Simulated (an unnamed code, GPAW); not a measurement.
# Ballistic transport through 1,4-diethynylbenzene between two Pt chains, from relaxation to T(E)

How well does 1,4-diethynylbenzene between two Pt chains conduct once its atoms have relaxed, and how much do cheaper levels lose?

Program: GPAW 26.7.0 and the unnamed code. Level of theory: unnamed-code plane waves; relaxation of the junction with the lead ends held; PAW set soft_1, in the first sound run; inputs show where later runs differ. Results are calculated unless marked as measured.

## Step 1: The structure

The cell holds 30 atoms: 16 Pt, 10 C and 4 H. Its edges and angles: a = 10.810 Å, b = 9.000 Å, c = 48.181 Å, α = 90.0°, β = 90.0°, γ = 90.0°. Regions: left lead, 8 atoms (8 Pt); channel, 14 atoms (10 C and 4 H); right lead, 8 atoms (8 Pt). Vacuum lies along a and b. The structure is stacked along c, and the current runs across the ab planes.

## Step 2: Relaxing the atoms

Transmission follows bond lengths closely, so the atoms between the held lead ends are relaxed first, from a slightly shaken start that lets symmetry break.

input.yaml reads:

```yaml
crystal:
  lattice:
    - [10.8102067226, 0.0, 0.0]
    - [0.0, 9.0, 0.0]
    - [0.0, 0.0, 48.1806335336]
  atoms:
    - { symbol: Pt, position: [0.5, 0.5, 0.0249062727] }
    - { symbol: Pt, position: [0.5, 0.5, 0.0747188182] }
    - { symbol: Pt, position: [0.5, 0.5, 0.1245313637] }
    - { symbol: Pt, position: [0.5, 0.5, 0.1743439092] }
    - { symbol: Pt, position: [0.5, 0.5, 0.2241564547] }
    - { symbol: Pt, position: [0.5, 0.5, 0.2739690002] }
    - { symbol: Pt, position: [0.5043698734, 0.5024776113, 0.3231776378] }
    - { symbol: Pt, position: [0.4994116548, 0.4990442336, 0.3750650675] }
    - { symbol: C, position: [0.497381561, 0.5045920209, 0.4164265583] }
    - { symbol: C, position: [0.5028347398, 0.5000006206, 0.4415180214] }
    - { symbol: C, position: [0.5013620102, 0.500377222, 0.4713721372] }
    - { symbol: H, position: [0.7003263885, 0.5041215128, 0.4754942808] }
    - { symbol: H, position: [0.30039667, 0.4993885361, 0.4746246163] }
    - { symbol: C, position: [0.6072359045, 0.5010399222, 0.4851650564] }
    - { symbol: C, position: [0.3858784747, 0.4947497655, 0.4853516327] }
    - { symbol: C, position: [0.6132507403, 0.4982512209, 0.5139420233] }
    - { symbol: C, position: [0.386601196, 0.4995073921, 0.5137869742] }
    - { symbol: H, position: [0.6978737215, 0.4964270295, 0.5255526547] }
    - { symbol: H, position: [0.3054836786, 0.5005629978, 0.5268714194] }
    - { symbol: C, position: [0.4980755003, 0.4962245201, 0.5288565771] }
    - { symbol: C, position: [0.5002355104, 0.5012557397, 0.5589672367] }
    - { symbol: C, position: [0.4991225758, 0.5029583838, 0.5835945611] }
    - { symbol: Pt, position: [0.5019428651, 0.5014954649, 0.6265626401] }
    - { symbol: Pt, position: [0.5006135923, 0.4975907904, 0.6765553286] }
    - { symbol: Pt, position: [0.5, 0.5, 0.7260309998] }
    - { symbol: Pt, position: [0.5, 0.5, 0.7758435453] }
    - { symbol: Pt, position: [0.5, 0.5, 0.8256560908] }
    - { symbol: Pt, position: [0.5, 0.5, 0.8754686363] }
    - { symbol: Pt, position: [0.5, 0.5, 0.9252811818] }
    - { symbol: Pt, position: [0.5, 0.5, 0.9750937273] }
kpoints:
  mp_grid: { grid: [1, 1, 2] }
hamiltonian:
  xc: pbe
  pseudopotentials: { kind: paw, paw: { folder: soft_1 } }
scf:
  occupations: { method: fermi_dirac, width: 0.1 }
relax:
  f_tol: 0.03
  max_steps: 80
  constraints: [{ sites: [0, 1, 2, 3, 4, 5, 24, 25, 26, 27, 28, 29] }]
```

Command:

```
$ dft run input.yaml --threads 4 --pin off --max-ram 8192MiB --backend cpu --events-out ev --progress --plain --runs-dir out
```

Numbers of over 12 decimals in the logs are rounded to 6 here.

Output:

```text
Engine: dft, aarch64-unknown-linux-gnu
Pseudopotentials: kind: paw
Pseudopotential: Pt, paw, valence charge 18, recommended cutoff 420 eV (normal), soft_1/Pt.paw
Pseudopotential: C, paw, valence charge 4, recommended cutoff 420 eV (normal), soft_1/C.paw
Pseudopotential: H, paw, valence charge 1, recommended cutoff 420 eV (normal), soft_1/H.paw
Functional definition: PBE
  parameter kappa = 0.804
  parameter beta = 0.066725
  exchange = pbe_x(kappa = kappa, mu = beta*pi^2/3)
  correlation = pbe_c(beta = beta)
Crystal: 30 atoms, lattice volume = 4687.583 Å³
Basis set: ecut = 420 eV, 91487 PW (Γ), exchange–correlation on 150×128×648 points (8 copies of the dense FFT grid, shifted against one another)
Bands: 200, of which v1, the nominal top of the filled ones, is band 166 counted from 1 (165 counted from 0)
Symmetry: 1 space group operations
Space group: P1 (ITA 1), of the structure as read, at distance tolerance 1.7e-4 Å
k-points: 2
Non-local potential: Pt, projectors of the file, l = 0: 3, l = 1: 2, l = 2: 2, l = 3: 1
Non-local potential: C, projectors of the file, l = 0: 2, l = 1: 2, l = 2: 1
Non-local potential: H, projectors of the file, l = 0: 2, l = 1: 1
PAW form: soft (Blöchl's): semilocal exchange-correlation on the pseudo side does not see the compensation charge
PAW one-centre angular grid: Pt, 590 points (default); XC on 64 Gauss nodes
PAW one-centre angular grid: C, 110 points (default); XC on 64 Gauss nodes
PAW one-centre angular grid: H, 110 points (default); XC on 64 Gauss nodes
Initial density: superposition of atomic densities (neutral atoms: chi_scale 0, normalization atom)
Initial wavefunctions: pseudopotential atomic-orbital guess
Functional: x = pbe(κ = 0.804, μ = 0.219515), c = pbe(β = 0.066725)
SCF iter   1: F=—  HF=-202941.279990 eV  |F-HF|=—  |Δ(HF+E_count)|=         —  Δρ=3.78e-2  dr2=2.53e2  ethr=3.10e-3  ⟨swp⟩=7.0  Hψ=1581  notcnv=0  defer=5
preconditioner: auto → LDOS  [metal: Δε(μ)=0.089 eV  Ē_g=5.299 eV  σ=0.100 eV  W_gap=0.21  n_scr=420 (ndim 8)  ℏωp=7.6 eV  f_vac=0.787  D(μ)=26.65/eV (n_scr^D=90)  β→1.0]
SCF iter   2: F=—  HF=-202922.508256 eV  |F-HF|=—  |Δ(HF+E_count)|=    1.88e1  Δρ=1.76e-2  dr2=1.83e1  ethr=3.10e-3  ⟨swp⟩=4.0  Hψ=1109  notcnv=0  defer=21
SCF iter   3: F=—  HF=-202920.340091 eV  |F-HF|=—  |Δ(HF+E_count)|=    2.17e0  Δρ=6.13e-3  dr2=4.46e0  ethr=3.10e-3  ⟨swp⟩=3.0  Hψ=748  notcnv=0  defer=19
SCF iter   4: F=—  HF=-202919.944720 eV  |F-HF|=—  |Δ(HF+E_count)|=   3.95e-1  Δρ=2.38e-3  dr2=5.98e-1  ethr=1.34e-3  ⟨swp⟩=3.0  Hψ=705  notcnv=0  defer=25
SCF iter   5: F=—  HF=-202919.853242 eV  |F-HF|=—  |Δ(HF+E_count)|=   9.15e-2  Δρ=9.39e-4  dr2=1.24e-1  ethr=1.80e-4  ⟨swp⟩=2.0  Hψ=611  notcnv=0  defer=25
SCF iter   6: F=—  HF=-202919.844628 eV  |F-HF|=—  |Δ(HF+E_count)|=   8.61e-3  Δρ=4.58e-4  dr2=3.88e-2  ethr=3.73e-5  ⟨swp⟩=2.0  Hψ=533  notcnv=0  defer=25
SCF iter   7: F=—  HF=-202919.842721 eV  |F-HF|=—  |Δ(HF+E_count)|=   1.91e-3  Δρ=1.58e-4  dr2=2.81e-3  ethr=1.17e-5  ⟨swp⟩=2.0  Hψ=563  notcnv=0  defer=25
SCF iter   8: F=—  HF=-202919.843426 eV  |F-HF|=—  |Δ(HF+E_count)|=   7.05e-4  Δρ=6.52e-5  dr2=3.76e-4  ethr=8.45e-7  ⟨swp⟩=2.0  Hψ=574  notcnv=0  defer=25
SCF iter   9: F=—  HF=-202919.843544 eV  |F-HF|=—  |Δ(HF+E_count)|=   1.18e-4  Δρ=3.07e-5  dr2=8.94e-5  ethr=1.13e-7  ⟨swp⟩=2.0  Hψ=462  notcnv=0  defer=25
SCF iter  10: F=-202919.843563 eV  HF=-202919.843566 eV  |F-HF|=3.54e-6  |Δ(HF+E_count)|=   2.27e-5  Δρ=1.17e-5  dr2=1.36e-5  ethr=6.78e-9  ⟨swp⟩=4.0  Hψ=1254  notcnv=0
SCF 1 converged in 10 iterations: F = -202919.843563 eV  dr2 = 1.36e-5
  greatest PAW one-centre occupation: 1.000 electrons in one spin orbital (limit 2), on the Pt atom at site 23 (counted from 0), in its partial waves of l = 0
relax step   1: F+E_penalty+E_count = -202919.84356271 eV  Δ(F+E_penalty+E_count) = +0.000e0 eV  max|allowed force component| = 7.446e0 eV/Å  Δτ_max = 0.0000 Å  (10 SCF iters, dr2 threshold 2.25e-5 eV, accepted)
Initial density: handed on by an earlier stage of this run
Initial wavefunctions: those handed on with the density
iter 1 solved again at ethr=1.43e-3 eV; its pass at ethr=3.10e-3 eV (dr2=4.75e0 eV) is discarded
SCF iter   1: F=—  HF=-202920.906477 eV  |F-HF|=—  |Δ(HF+E_count)|=         —  Δρ=5.15e-3  dr2=4.38e0  ethr=1.43e-3  ⟨swp⟩=1.0  Hψ=1326  notcnv=0  defer=29
preconditioner: auto → LDOS  [metal: Δε(μ)=0.008 eV  Ē_g=5.792 eV  σ=0.100 eV  W_gap=0.02  n_scr=420 (ndim 8)  ℏωp=7.7 eV  f_vac=0.800  D(μ)=32.14/eV (n_scr^D=108)  β→1.0]
SCF iter   2: F=—  HF=-202920.672948 eV  |F-HF|=—  |Δ(HF+E_count)|=   2.34e-1  Δρ=2.31e-3  dr2=3.62e-1  ethr=1.32e-3  ⟨swp⟩=2.0  Hψ=604  notcnv=0  defer=29
SCF iter   3: F=—  HF=-202920.634464 eV  |F-HF|=—  |Δ(HF+E_count)|=   3.85e-2  Δρ=1.02e-3  dr2=9.58e-2  ethr=1.09e-4  ⟨swp⟩=2.5  Hψ=744  notcnv=0  defer=25
SCF iter   4: F=—  HF=-202920.621604 eV  |F-HF|=—  |Δ(HF+E_count)|=   1.29e-2  Δρ=3.75e-4  dr2=1.74e-2  ethr=2.89e-5  ⟨swp⟩=2.0  Hψ=610  notcnv=0  defer=25
SCF iter   5: F=—  HF=-202920.620074 eV  |F-HF|=—  |Δ(HF+E_count)|=   1.53e-3  Δρ=1.77e-4  dr2=3.88e-3  ethr=5.23e-6  ⟨swp⟩=2.0  Hψ=608  notcnv=0  defer=25
SCF iter   6: F=—  HF=-202920.619911 eV  |F-HF|=—  |Δ(HF+E_count)|=   1.63e-4  Δρ=6.37e-5  dr2=4.82e-4  ethr=1.17e-6  ⟨swp⟩=2.0  Hψ=568  notcnv=0  defer=25
SCF iter   7: F=-202920.619897 eV  HF=-202920.619931 eV  |F-HF|=3.31e-5  |Δ(HF+E_count)|=   1.91e-5  Δρ=2.88e-5  dr2=8.29e-5  ethr=3.01e-8  ⟨swp⟩=3.0  Hψ=1487  notcnv=0
SCF 2 converged in 7 iterations: F = -202920.619897 eV  dr2 = 8.29e-5
relax step   2: F+E_penalty+E_count = -202920.61989743 eV  Δ(F+E_penalty+E_count) = -7.763e-1 eV  max|allowed force component| = 1.968e0 eV/Å  Δτ_max = 0.1015 Å  (7 SCF iters, dr2 threshold 1.00e-4 eV, accepted)
iter 1 solved again at ethr=1.82e-4 eV; its pass at ethr=3.10e-3 eV (dr2=6.05e-1 eV) is discarded
SCF iter   1: F=—  HF=-202920.959756 eV  |F-HF|=—  |Δ(HF+E_count)|=         —  Δρ=3.37e-3  dr2=5.92e-1  ethr=1.82e-4  ⟨swp⟩=1.5  Hψ=1283  notcnv=0  defer=27
preconditioner: auto → LDOS  [metal: Δε(μ)=0.041 eV  Ē_g=5.807 eV  σ=0.100 eV  W_gap=0.10  n_scr=420 (ndim 8)  ℏωp=7.7 eV  f_vac=0.800  D(μ)=32.15/eV (n_scr^D=108)  β→1.0]
SCF iter   2: F=—  HF=-202920.900828 eV  |F-HF|=—  |Δ(HF+E_count)|=   5.89e-2  Δρ=1.67e-3  dr2=1.96e-1  ethr=1.78e-4  ⟨swp⟩=2.0  Hψ=702  notcnv=0  defer=27
SCF iter   3: F=—  HF=-202920.849072 eV  |F-HF|=—  |Δ(HF+E_count)|=   5.18e-2  Δρ=4.65e-4  dr2=2.19e-2  ethr=5.90e-5  ⟨swp⟩=2.0  Hψ=687  notcnv=0  defer=27
SCF iter   4: F=—  HF=-202920.846944 eV  |F-HF|=—  |Δ(HF+E_count)|=   2.13e-3  Δρ=1.66e-4  dr2=3.72e-3  ethr=6.60e-6  ⟨swp⟩=2.0  Hψ=615  notcnv=0  defer=27
[...]
relax step   4: F+E_penalty+E_count = -202921.05157442 eV  Δ(F+E_penalty+E_count) = -2.049e-1 eV  max|allowed force component| = 4.691e-1 eV/Å  Δτ_max = 0.2000 Å  (7 SCF iters, dr2 threshold 5.69e-5 eV, accepted)
[...]
relax step   5: F+E_penalty+E_count = -202921.16928496 eV  Δ(F+E_penalty+E_count) = -1.177e-1 eV  max|allowed force component| = 4.426e-1 eV/Å  Δτ_max = 0.1999 Å  (7 SCF iters, dr2 threshold 4.62e-5 eV, accepted)
[...]
relax step   6: F+E_penalty+E_count = -202921.22004013 eV  Δ(F+E_penalty+E_count) = -5.076e-2 eV  max|allowed force component| = 1.469e-1 eV/Å  Δτ_max = 0.2000 Å  (7 SCF iters, dr2 threshold 5.30e-5 eV, accepted)
[...]
relax step   7: F+E_penalty+E_count = -202921.22731357 eV  Δ(F+E_penalty+E_count) = -7.273e-3 eV  max|allowed force component| = 1.420e-1 eV/Å  Δτ_max = 0.0556 Å  (7 SCF iters, dr2 threshold 2.38e-6 eV, accepted)
[...]
relax step   8: F+E_penalty+E_count = -202921.21550560 eV  Δ(F+E_penalty+E_count) = +1.181e-2 eV  max|allowed force component| = 3.297e-1 eV/Å  Δτ_max = 0.1972 Å  (9 SCF iters, dr2 threshold 2.22e-6 eV, rejected (line search))
[...]
relax step   9: F+E_penalty+E_count = -202921.23514444 eV  Δ(F+E_penalty+E_count) = -7.831e-3 eV  max|allowed force component| = 6.311e-2 eV/Å  Δτ_max = 0.0986 Å  (10 SCF iters, accepted)
SCF iter   1: F=—  HF=-202921.255875 eV  |F-HF|=—  |Δ(HF+E_count)|=         —  Δρ=1.36e-3  dr2=8.03e-2  ethr=9.96e-4  ⟨swp⟩=3.5  Hψ=735  notcnv=0  defer=23
preconditioner: auto → LDOS  [metal: Δε(μ)=0.046 eV  Ē_g=5.737 eV  σ=0.100 eV  W_gap=0.11  n_scr=420 (ndim 8)  ℏωp=7.7 eV  f_vac=0.798  D(μ)=33.63/eV (n_scr^D=116)  β→1.0]
SCF iter   2: F=—  HF=-202921.247015 eV  |F-HF|=—  |Δ(HF+E_count)|=   8.86e-3  Δρ=7.45e-4  dr2=3.91e-2  ethr=2.42e-5  ⟨swp⟩=2.0  Hψ=765  notcnv=0  defer=23
SCF iter   3: F=—  HF=-202921.236779 eV  |F-HF|=—  |Δ(HF+E_count)|=   1.02e-2  Δρ=1.36e-4  dr2=1.13e-3  ethr=1.18e-5  ⟨swp⟩=2.0  Hψ=670  notcnv=0  defer=23
SCF iter   4: F=—  HF=-202921.236722 eV  |F-HF|=—  |Δ(HF+E_count)|=   5.71e-5  Δρ=4.89e-5  dr2=1.88e-4  ethr=3.41e-7  ⟨swp⟩=3.0  Hψ=695  notcnv=0  defer=23
SCF iter   5: F=—  HF=-202921.236779 eV  |F-HF|=—  |Δ(HF+E_count)|=   5.65e-5  Δρ=1.94e-5  dr2=2.99e-5  ethr=5.67e-8  ⟨swp⟩=2.0  Hψ=648  notcnv=0  defer=23
SCF iter   6: F=—  HF=-202921.237251 eV  |F-HF|=—  |Δ(HF+E_count)|=   4.72e-4  Δρ=8.93e-6  dr2=8.73e-6  ethr=9.01e-9  ⟨swp⟩=2.0  Hψ=594  notcnv=0  defer=23
SCF iter   7: F=—  HF=-202921.237252 eV  |F-HF|=—  |Δ(HF+E_count)|=   1.62e-6  Δρ=4.38e-6  dr2=2.13e-6  ethr=2.63e-9  ⟨swp⟩=2.0  Hψ=449  notcnv=0  defer=23
SCF iter   8: F=—  HF=-202921.237253 eV  |F-HF|=—  |Δ(HF+E_count)|=   2.21e-7  Δρ=1.42e-6  dr2=1.76e-7  ethr=6.42e-10  ⟨swp⟩=2.0  Hψ=442  notcnv=0  defer=23
SCF iter   9: F=-202921.237253 eV  HF=-202921.237253 eV  |F-HF|=2.33e-8  |Δ(HF+E_count)|=   1.14e-7  Δρ=6.59e-7  dr2=3.56e-8  ethr=3.01e-11  ⟨swp⟩=4.0  Hψ=1214  notcnv=0
SCF 10 converged in 9 iterations: F = -202921.237253 eV  dr2 = 3.56e-8
relax step  10: F+E_penalty+E_count = -202921.23725271 eV  Δ(F+E_penalty+E_count) = -2.108e-3 eV  max|allowed force component| = 5.806e-3 eV/Å  Δτ_max = 0.0835 Å  (9 SCF iters, accepted)
SCF converged after 9 iterations
Free energy (F): -202921.237253 eV
Harris-Foulkes:  -202921.237253 eV  (|F-HF|=2.33e-8)
Internal energy: -202920.093003 eV  (E = F + TS)
E sigma→0 (E₀):  -202920.665128 eV
Entropy (-TS):   -1.144250 eV (-38.142 meV/atom)
Fermi energy:    -4.301755 eV
--- Per-component energies (eV) ---
  E_band       = -10081.555096
  E_kinetic    = 10433.938707
  E_local      = -111170.130959  (includes V_loc(G=0)·N_el)
  E_nonlocal   = 3521.200554
  E_hartree    = 48604.741273
  E_xc         = -4160.314882
  E_vxc        = -4876.530284  (∫ρ·V_xc dr)
  E_paw        = -152760.831076  (= ΣΔE_a)
  E_vpaw       = -5199.535319  (= ΣTr[D̂ρ^β])
  E_aug_tail   = 0.013694  (compensation charges beyond the density's cutoff)
  E_ewald      = 2611.289686
  E_smearing   = -1.144250  (= −TS)
  E_closure    = 0.000000  (closes the sum)
  Σ components = -202921.237253   (vs F -202921.237253, Δ=0.00e0)
--- Forces (eV/Å), atoms counted from 1 ---
  atom   1  Pt    -0.01074653     0.00048545    -0.00464631
  atom   2  Pt    -0.01713977     0.00047886    -0.04542839
  atom   3  Pt     0.00987931    -0.00052571     0.04349456
  atom   4  Pt     0.03382457    -0.00109644     0.11609868
  atom   5  Pt     0.04206025    -0.00074000     0.04115108
  atom   6  Pt    -0.08885096    -0.00092845     0.76357623
  atom   7  Pt     0.00248411     0.00313844    -0.00074826
  atom   8  Pt     0.00395062    -0.00094394     0.00113121
  atom   9  C     -0.00196682     0.00152105     0.00218376
  atom  10  C      0.00150163    -0.00100589    -0.00328476
  atom  11  C     -0.00336070    -0.00191491     0.00354940
  atom  12  H      0.00147714     0.00121949    -0.00032856
  atom  13  H      0.00088351    -0.00027700    -0.00117502
  atom  14  C      0.00174919    -0.00383113     0.00063791
  atom  15  C     -0.00040390     0.00580562    -0.00100612
  atom  16  C      0.00083819     0.00136472    -0.00049698
  atom  17  C      0.00045215    -0.00011175    -0.00021090
  atom  18  H     -0.00055550     0.00024097     0.00020645
  atom  19  H     -0.00041187    -0.00236715     0.00063270
  atom  20  C     -0.00222539     0.00021445    -0.00304422
  atom  21  C     -0.00101252    -0.00011057     0.00237487
  atom  22  C      0.00115162     0.00044465    -0.00188686
  atom  23  Pt    -0.00233002    -0.00014304    -0.00261782
  atom  24  Pt    -0.00238981    -0.00104202     0.00178008
  atom  25  Pt     0.08960945     0.00146208    -0.76149162
  atom  26  Pt    -0.04233323    -0.00072386    -0.04130761
  atom  27  Pt    -0.03416235    -0.00027181    -0.11587527
  atom  28  Pt    -0.01011492    -0.00038062    -0.04326105
  atom  29  Pt     0.01726333     0.00009440     0.04553087
  atom  30  Pt     0.01087923    -0.00005770     0.00447167
  max |Σ_I F_I| component: 9.71e-6 eV/Å
--- Relaxed structure (10 steps of the walk, 9 accepted, 0 SCFs on fresh bases) ---
  F+E_penalty+E_count = -202921.23725271 eV   max|allowed force component| = 5.806e-3 eV/Å
  atoms:
    - { symbol: Pt, position: [0.5, 0.5, 0.0249062727] }
    - { symbol: Pt, position: [0.5, 0.5, 0.0747188182] }
    - { symbol: Pt, position: [0.5, 0.5, 0.1245313637] }
    - { symbol: Pt, position: [0.5, 0.5, 0.174344] }
    - { symbol: Pt, position: [0.5, 0.5, 0.2241564547] }
    - { symbol: Pt, position: [0.5, 0.5, 0.2739690002] }
    - { symbol: Pt, position: [0.547338, 0.499267, 0.324812] }
    - { symbol: Pt, position: [0.469472, 0.499211, 0.374035] }
    - { symbol: C, position: [0.497425, 0.499352, 0.413421] }
    - { symbol: C, position: [0.500951, 0.499391, 0.439771] }
    - { symbol: C, position: [0.500693, 0.499431, 0.469357] }
    - { symbol: H, position: [0.700579, 0.504423, 0.474918] }
    - { symbol: H, position: [0.300630, 0.494391, 0.474584] }
    - { symbol: C, position: [0.611950, 0.502266, 0.485693] }
    - { symbol: C, position: [0.388882, 0.496624, 0.485516] }
    - { symbol: C, position: [0.611434, 0.502276, 0.514525] }
    - { symbol: C, position: [0.388359, 0.496767, 0.514346] }
    - { symbol: H, position: [0.699680, 0.504476, 0.525459] }
    - { symbol: H, position: [0.299723, 0.494700, 0.525120] }
    - { symbol: C, position: [0.499627, 0.499565, 0.530681] }
    - { symbol: C, position: [0.499331, 0.499648, 0.560267] }
    - { symbol: C, position: [0.502781, 0.499784, 0.586617] }
    - { symbol: Pt, position: [0.530578, 0.500487, 0.626007] }
    - { symbol: Pt, position: [0.452540, 0.499048, 0.675203] }
    - { symbol: Pt, position: [0.5, 0.5, 0.726031] }
    - { symbol: Pt, position: [0.5, 0.5, 0.7758435453] }
    - { symbol: Pt, position: [0.5, 0.5, 0.8256560908] }
    - { symbol: Pt, position: [0.5, 0.5, 0.8754686363] }
    - { symbol: Pt, position: [0.5, 0.5, 0.9252811818] }
    - { symbol: Pt, position: [0.5, 0.5, 0.975094] }
```

Elapsed: 6.8 min, on 4 threads of Arm Neoverse V1, shared host; peak memory 5.1 GiB; 26 min of CPU time.

Relaxation path:

```
step  energy less that of the first step (eV)  largest force component (eV/Å)
   1                                   0.0000                          7.4458
   2                                  -0.7763                          1.9684
   3                                  -1.0031                          0.9022
   4                                  -1.2080                          0.4691
   5                                  -1.3257                          0.4426
   6                                  -1.3765                          0.1469
   7                                  -1.3838                          0.1420
   8                                  -1.3719                          0.3297
   9                                  -1.3916                          0.0631
  10                                  -1.3937                          0.0058
```

Relaxation step 8 was tried and not accepted.

The atoms that moved most (Å):

```
atom      dx      dy      dz  length
Pt24  -0.520   0.013  -0.065   0.524
 Pt7   0.464  -0.029   0.079   0.472
 Pt8  -0.324   0.001  -0.050   0.327
Pt23   0.310  -0.009  -0.027   0.311
 C22   0.040  -0.029   0.146   0.154
  C9   0.000  -0.047  -0.145   0.152
 H19  -0.062  -0.053  -0.084   0.117
 C11  -0.007  -0.009  -0.097   0.098
```

The relaxed structure:

```cif
data_structure
_symmetry_space_group_name_H-M 'P 1'
_symmetry_Int_Tables_number 1
_cell_length_a 10.8102
_cell_length_b 9.0000
_cell_length_c 48.1806
_cell_angle_alpha 90.000
_cell_angle_beta 90.000
_cell_angle_gamma 90.000
_cell_volume 4687.58
loop_
_atom_site_label
_atom_site_type_symbol
_atom_site_fract_x
_atom_site_fract_y
_atom_site_fract_z
_atom_site_occupancy
Pt1 Pt 0.50000 0.50000 0.02491 1
Pt2 Pt 0.50000 0.50000 0.07472 1
Pt3 Pt 0.50000 0.50000 0.12453 1
Pt4 Pt 0.50000 0.50000 0.17434 1
Pt5 Pt 0.50000 0.50000 0.22416 1
Pt6 Pt 0.50000 0.50000 0.27397 1
Pt7 Pt 0.54734 0.49927 0.32481 1
Pt8 Pt 0.46947 0.49921 0.37403 1
C9 C 0.49743 0.49935 0.41342 1
C10 C 0.50095 0.49939 0.43977 1
C11 C 0.50069 0.49943 0.46936 1
H12 H 0.70058 0.50442 0.47492 1
H13 H 0.30063 0.49439 0.47458 1
C14 C 0.61195 0.50227 0.48569 1
C15 C 0.38888 0.49662 0.48552 1
C16 C 0.61143 0.50228 0.51452 1
C17 C 0.38836 0.49677 0.51435 1
H18 H 0.69968 0.50448 0.52546 1
H19 H 0.29972 0.49470 0.52512 1
C20 C 0.49963 0.49956 0.53068 1
C21 C 0.49933 0.49965 0.56027 1
C22 C 0.50278 0.49978 0.58662 1
Pt23 Pt 0.53058 0.50049 0.62601 1
Pt24 Pt 0.45254 0.49905 0.67520 1
Pt25 Pt 0.50000 0.50000 0.72603 1
Pt26 Pt 0.50000 0.50000 0.77584 1
Pt27 Pt 0.50000 0.50000 0.82566 1
Pt28 Pt 0.50000 0.50000 0.87547 1
Pt29 Pt 0.50000 0.50000 0.92528 1
Pt30 Pt 0.50000 0.50000 0.97509 1
```

Numbers from this step:

```
free energy         : -202921.2373 eV
smearing term TS    : 1.144 eV
symmetry operations : 1
```

The relaxation lowered the energy of the cell by 1.39 eV.

(Part 1 of 4 ends here.)

[Logs are printed without paths, hosts, clocks, repeated set-up lines and the standing remarks that a program may print on its own settings, such as how far it seeks lower states.]

[Hosts, paths, dates, database ids (printed as entryN), source tags and the programs' standing remarks are cut or masked in the printed files.]
